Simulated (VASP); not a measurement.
Input of a VASP 6.6.1 run:

Contents of run.py:

```python
from ase.calculators.vasp import Vasp
from ase.eos import EquationOfState
from ase.io import Trajectory
from ase.io import read
from ase.units import GPa

atoms = read('TlGa.xyz')
calc = Vasp(
    directory='calc',
    xc='blyp',
    pp='PBE',
    setups='recommended',
    prec='Accurate',
    encut=520,
    ediff=1e-06,
    ismear=0,
    sigma=0.05,
    lreal=False,
    lasph=True,
    nelm=60,
    algo='Fast',
    isif=2,
    lwave=False,
    lcharg=False,
    ivdw=13,
    vdw_s6=1.0,
    vdw_s8=2.34076671,
    vdw_a1=0.44488865,
    vdw_a2=4.0933009,
    kpts=[8, 8, 8],
    gamma=True,
)
atoms.calc = calc
cell = atoms.cell.copy()
volumes, energies = [], []
traj = Trajectory('eos.traj', 'w')
for x in [0.94, 0.96, 0.98, 1.0, 1.02, 1.04, 1.06]:
    atoms.set_cell(cell * x ** (1 / 3), scale_atoms=True)
    volumes.append(atoms.get_volume())
    energies.append(atoms.get_potential_energy())
    traj.write(atoms)
    print(f'{x:5.2f} {volumes[-1]:12.5f} {energies[-1]:14.6f}')

v0, e0, B = EquationOfState(volumes, energies, eos='birchmurnaghan').fit()
print(f'V0 = {v0:.4f} A^3, E0 = {e0:.6f} eV, B = {B / GPa:.2f} GPa')
```

Contents of TlGa.xyz:

```xyz
2
Lattice="0.0000000000 3.0248848800 3.0248848800 3.0248848800 0.0000000000 3.0248848800 3.0248848800 3.0248848800 0.0000000000" Properties=species:S:1:pos:R:3 pbc="T T T"
Tl     0.0000000000      0.0000000000      0.0000000000
Ga     3.0248848800      3.0248848800      3.0248848800
```

Potentials or basis: VASP PAW PBE potentials, release 64 (Tl_d, Ga_d).

Command:

```console
$ python run.py
```

**Question.** Predict the equilibrium volume.

**Answer.** 26.57 Å³/atom.

**Question.** Predict the pressure derivative of the bulk modulus.

**Answer.** 6.9 (rough: it moves with the points fitted).

**Question.** What does it give for the bulk modulus?

**Answer.** 33 GPa.

Energy against volume, from the lowest point:
```csv
volume (Å³/atom),energy (meV/atom)
26.017,1.21
26.570,0.00
27.124,1.11
27.677,4.26
28.231,9.20
28.785,15.60
29.338,23.08
```

Caveat: the PAW data sets were made with another functional, which shifts forces and pressure a little. The run has no spin-orbit coupling, so splittings on Tl are missing.

Timing: the BLYP+D4 equation of state behind this (2 atoms in its input) needed 2 min (wall time) on one MPI rank of Intel Xeon 6975P-C (Granite Rapids). The host was shared, so the time is rough.
